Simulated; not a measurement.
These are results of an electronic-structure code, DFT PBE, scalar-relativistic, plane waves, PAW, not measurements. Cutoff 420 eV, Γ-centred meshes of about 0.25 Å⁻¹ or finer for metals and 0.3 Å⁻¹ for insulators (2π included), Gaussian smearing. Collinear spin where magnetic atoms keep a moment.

These relaxed cells of NaHf₃NbBi₃ both derive from the fcc lattice, more or less distorted, and differ in how Na, Hf, Nb and Bi are arranged on its sites.

Cell 1. (no moments)

```cif
data_structure
_symmetry_space_group_name_H-M 'R-3m:H'
_symmetry_Int_Tables_number 166
_cell_length_a 6.7653
_cell_length_b 6.7653
_cell_length_c 14.4418
_cell_angle_alpha 90.000
_cell_angle_beta 90.000
_cell_angle_gamma 120.000
_cell_volume 572.43
loop_
_atom_site_label
_atom_site_type_symbol
_atom_site_symmetry_multiplicity
_atom_site_Wyckoff_symbol
_atom_site_fract_x
_atom_site_fract_y
_atom_site_fract_z
_atom_site_occupancy
Na1 Na 3 a 0.00000 0.00000 0.00000 1
Hf1 Hf 9 e 0.16667 0.33333 0.33333 1
Nb1 Nb 3 b 0.33333 0.66667 0.16667 1
Bi1 Bi 9 d 0.16667 0.33333 0.83333 1
```

Cell 2. (no moments)

```cif
data_structure
_symmetry_space_group_name_H-M 'R-3m:H'
_symmetry_Int_Tables_number 166
_cell_length_a 6.4770
_cell_length_b 6.4770
_cell_length_c 15.9149
_cell_angle_alpha 90.000
_cell_angle_beta 90.000
_cell_angle_gamma 120.000
_cell_volume 578.20
loop_
_atom_site_label
_atom_site_type_symbol
_atom_site_symmetry_multiplicity
_atom_site_Wyckoff_symbol
_atom_site_fract_x
_atom_site_fract_y
_atom_site_fract_z
_atom_site_occupancy
Na1 Na 3 b 0.66667 0.33333 0.83333 1
Hf1 Hf 9 e 0.50000 0.00000 0.00000 1
Nb1 Nb 3 a 0.00000 0.00000 0.00000 1
Bi1 Bi 9 d 0.16667 0.33333 0.83333 1
```

Question: Which ordering is lower in energy, and by how much?

Answer: Cell 1 (R-3m) is lower; cell 2 (R-3m) lies 192 meV/atom higher. Cell 1, 23.9 Å³/atom, no gap on its mesh: Na has 6 Bi at 3.10 Å and 6 Hf at 3.38 Å; Hf is surrounded by 2 Nb at 3.10 Å, 4 Bi at 3.10 Å, 4 Hf at 3.38 Å and 2 Na at 3.38 Å; Nb has 6 Hf at 3.10 Å and 6 Bi at 3.38 Å; around Bi lie 2 Na at 3.10 Å, 4 Hf at 3.10 Å, 4 Bi at 3.38 Å and 2 Nb at 3.38 Å. Cell 2, 24.1 Å³/atom, no gap on its mesh: around Na lie 6 Bi at 3.24 Å and 6 Hf at 3.25 Å; Hf is surrounded by 2 Nb at 3.24 Å, 4 Hf at 3.24 Å, 2 Na at 3.25 Å and 4 Bi at 3.25 Å; around Nb lie 6 Hf at 3.24 Å and 6 Bi at 3.25 Å; Bi is surrounded by 2 Na at 3.24 Å, 4 Bi at 3.24 Å, 2 Nb at 3.25 Å and 4 Hf at 3.25 Å.

These runs have no spin–orbit coupling, which can matter for Bi and Hf. Trial moments fell under 0.15 μB along the way in R-3m; another start might hold them. Cells relaxed within their symmetry can be saddle points. Other orderings may lie lower.

Wall-clock times, where recorded: PBE single point (8 atoms), 46 s on one thread; PBE cell relaxation (2 runs, 8 atoms), 3.2 to 3.9 min each on one thread; PBE phonon run, 12 min on 3 threads. They ran on Arm Neoverse V1. Launch command of the longest: `dft run input.yaml --threads 3 --pin off --max-ram 7680MiB --backend cpu --events-out ev --progress --plain --runs-dir out`. The times give a sense of scale, and aren't a controlled comparison. The hosts were shared, and the program was a development build.
